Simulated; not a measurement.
System: CsCu$_{2}$Br$_{3}$ (parent space group No. 63, strained and rattled), 12 atoms in the cell.

```xyz
12
Lattice="0.0109 0.0757 5.5497 5.1644 -6.2312 -0.0764 5.1532 6.2222 0.0964" Properties=species:S:1:pos:R:3 pbc="T T T"
Cs    7.5202   -2.9070    5.3755
Cs    7.4090    1.4946    2.5562
Cu    3.8366   -0.7385    1.1820
Cu    0.8079   -0.7336    3.9099
Cu    0.7452   -0.8090    1.1756
Cu    3.7615   -0.7649    3.8860
Br    2.2953   -2.1651    5.4148
Br    2.3678    0.7013    2.5121
Br    5.2556    0.6721    5.3113
Br    4.5776    3.9511    2.5813
Br    5.1878   -2.2375    2.6141
Br    9.7461    0.6895    5.4003
```

Theory: PBE, plane waves, PAW datasets (generated soft set 1).

Cutoff 420 eV; k-mesh 2×2×2 Γ-centred; Fermi–Dirac smearing of 0.15 eV; no spin polarisation; no spin–orbit coupling.

As given, the pressure is 1.41 GPa.

| atom | Fx (eV/Å) | Fy (eV/Å) | Fz (eV/Å) |
| --- | --- | --- | --- |
| Cs1 | -0.063 | 0.013 | -0.110 |
| Cs2 | 0.065 | -0.055 | 0.082 |
| Cu3 | 0.154 | -0.158 | -0.038 |
| Cu4 | -0.116 | -0.032 | -0.071 |
| Cu5 | 0.127 | 0.086 | 0.070 |
| Cu6 | 0.108 | 0.022 | 0.184 |
| Br7 | 0.121 | -0.261 | -0.256 |
| Br8 | -0.327 | 0.376 | 0.175 |
| Br9 | 0.034 | 0.108 | -0.082 |
| Br10 | -0.086 | -0.150 | 0.475 |
| Br11 | 0.129 | -0.220 | -0.084 |
| Br12 | -0.146 | 0.270 | -0.345 |

(1) The cell is scaled to 98 % of its volume at fixed fractional coordinates. What happens?

Results:

(1) The pressure goes up by 0.72 GPa to 2.13 GPa, a clamped-ion bulk modulus of about 36 GPa at this volume, and the free energy changes by +6.5 meV/atom.

```csv
atom,Fx (eV/Å),Fy (eV/Å),Fz (eV/Å)
Cs1,-0.068,0.019,-0.120
Cs2,0.074,-0.067,0.090
Cu3,0.148,-0.177,-0.046
Cu4,-0.114,-0.037,-0.075
Cu5,0.167,0.102,0.079
Cu6,0.101,0.026,0.217
Br7,0.131,-0.403,-0.272
Br8,-0.360,0.533,0.177
Br9,0.123,0.199,-0.101
Br10,-0.180,-0.253,0.513
Br11,0.225,-0.325,-0.092
Br12,-0.248,0.383,-0.371
```

The stress includes the program's correction for the finite plane-wave basis.

The k-mesh is modest, so these values aren't fully converged in k.
